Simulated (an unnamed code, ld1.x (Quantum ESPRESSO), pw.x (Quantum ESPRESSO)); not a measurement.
## From atom to crystal: TM potential for chromium

- Element: Cr
- Generator: ld1.x (Quantum ESPRESSO) 7.5
- Type: norm-conserving Troullier–Martins (Kleinman–Bylander form)
- Functional: PBE
- Relativity: scalar-relativistic
- Frozen core: [Ar]
- Valence charge: 6
- Reference configuration: 3d5 4s1 4p0
- Partial waves: 4p (bound, empty): rc 3.10 bohr; 3d (bound): rc 2.20 bohr; 4f channel at 1.18 Ry: rc 3.20 bohr; 4s (bound): rc 2.10 bohr
- Local potential: the s channel
- Core correction: Bessel-smoothed model core, default radius (core density twice the valence density)

Atomic tests: cutoffs needed: 50 Ry and 80 Ry (the cutoffs (Ry, on a coarse ladder) from which the occupation-weighted sum of valence levels, in a spherical-Bessel basis at the reference potential, stays within 10 and 1 mRy of its value at 400 Ry); ghost test: no extra level below or beside the all-electron valence levels (p, d, f, s tested) (spherical-Bessel basis up to 400 Ry, 20 bohr box); largest excitation error: -894 meV (all-electron minus pseudo) for 3d3 4s0 4p0, out of 7 test configurations.

Crystal test: sc Cr in pw.x 7.5, no spin, 14³ k-points, Fermi–Dirac smearing 0.01 Ry, cutoffs 100/400 Ry. The reference is all-electron LAPW (unnamed code) with the same functional, mesh and smearing; V0 and B0 come from Birch–Murnaghan fits to the pressures at five volumes. Errors are pseudo minus all-electron; Δ is the rms difference of the E(V) curves that follow from these fits, minima aligned, over ±6 % about the mean V0. Mesh and smearing are coarse, so the numbers serve the comparison and aren't converged zero-temperature values; the lattice is a test structure that the element need not adopt. Spin polarisation and strong correlation are left out, which matters for this element.

```csv
V (Å³/atom),P all-electron (GPa),P pseudo (GPa)
12.282,8.76,14.72
12.605,3.30,8.94
12.928,-1.50,3.83
13.251,-5.72,-0.70
13.574,-9.42,-4.71
```

All-electron: a0 = 2.341 Å (V0 = 12.82 Å³/atom), B0 = 186.0 GPa.

Pseudopotential: mean pressure error (GPa): +5.33; a0 (Å): 2.363; a0 error (%): +0.97; B0 error (%): -4.7; Δ (meV/atom): 14.9. The largest radius (3.20 bohr) exceeds half the bond length (2.22 bohr), so the spheres overlap, which is one possible source of error among others. This is a poor potential for the solid.

Q: At the middle volume, how do free energy and pressure move when the wave cutoff is lowered (ecutrho kept at four times it)?

A:

| cutoff (Ry) | shift of F (meV/atom) | shift of P (GPa) |
| --- | --- | --- |
| 45 | +452.9 | -40.32 |
| 60 | +14.5 | -0.56 |
| 80 | +8.4 | -0.05 |

The run at the middle volume (120 k-points, 8 iterations) took about 13 s on one core of a shared host (Neoverse-V2, 96 threads, 742 GiB, load 58).
